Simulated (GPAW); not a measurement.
## GePd in GPAW: convergence with density grid spacing (A)

Input of the first run (density grid spacing (A) 0.24); the others differ in this setting and in those tied to it:

The input run.py:

```python
from ase.dft.bandgap import bandgap
from ase.io import read, write
from ase.units import GPa
from gpaw import GPAW, PW

atoms = read('POSCAR')

calc = GPAW(mode=PW(600),
            h=0.24,
            xc='PBE',
            kpts={'size': (8, 8, 8), 'gamma': True},
            occupations={'name': 'fermi-dirac', 'width': 0.05},
            nbands=20,
            convergence={'density': 1e-05, 'energy': 1e-05},
            maxiter=100,
            txt='gpaw.txt')
atoms.calc = calc
energy = atoms.get_potential_energy()
forces = atoms.get_forces()
stress = atoms.get_stress()
calc.write('gs.gpw')
write('result.traj', atoms)
print(f'Energy: {energy:.6f} eV')
print('Forces (eV/A):')
print(forces.round(4))
print('Stress (GPa):', (stress / GPa).round(3))
print('Fermi level:', round(calc.get_fermi_level(), 4), 'eV')
print(f'Gap: {bandgap(calc)[0]:.4f} eV, direct: {bandgap(calc, direct=True)[0]:.4f} eV')
```

POSCAR

```
GePd
1.0
    3.1716700000      0.0000000000      0.0000000000
    0.0000000000      3.1716700000      0.0000000000
    0.0000000000      0.0000000000      3.1716700000
Ge Pd
1 1
Direct
    0.0000000000      0.0000000000      0.0000000000
    0.5000000000      0.5000000000      0.5000000000
```

Potentials or basis: GPAW PAW data sets (gpaw-data 1.2.1), pw.

Run with:

```bash
$ OMP_NUM_THREADS=1 python run.py
```

The cell was built by a generator and needn't be a form met in nature.

Hardware: 1 thread of Arm Neoverse V2, with other jobs on the host.

```
density grid spacing (A)  energy less the tightest run, at zero smearing (meV/atom)  SCF cycles  CPU time (s)  peak memory (GiB)
                    0.24                                                       0.58          10           8.6               0.14
                     0.2                                                       0.03          10           9.4               0.15
                    0.17                                                      -0.01          10            11               0.15
                    0.15                                                      -0.01          10            19               0.16
                    0.13                                                      -0.01          10            19               0.16
                    0.11                                                       0.00          10            34               0.19
                    0.09                                                       0.00          10            51               0.23
```

Against the tightest run, the energy stays within 1 meV/atom from 0.24 on. The tightest run that finished is the yardstick and may itself not be fully converged.
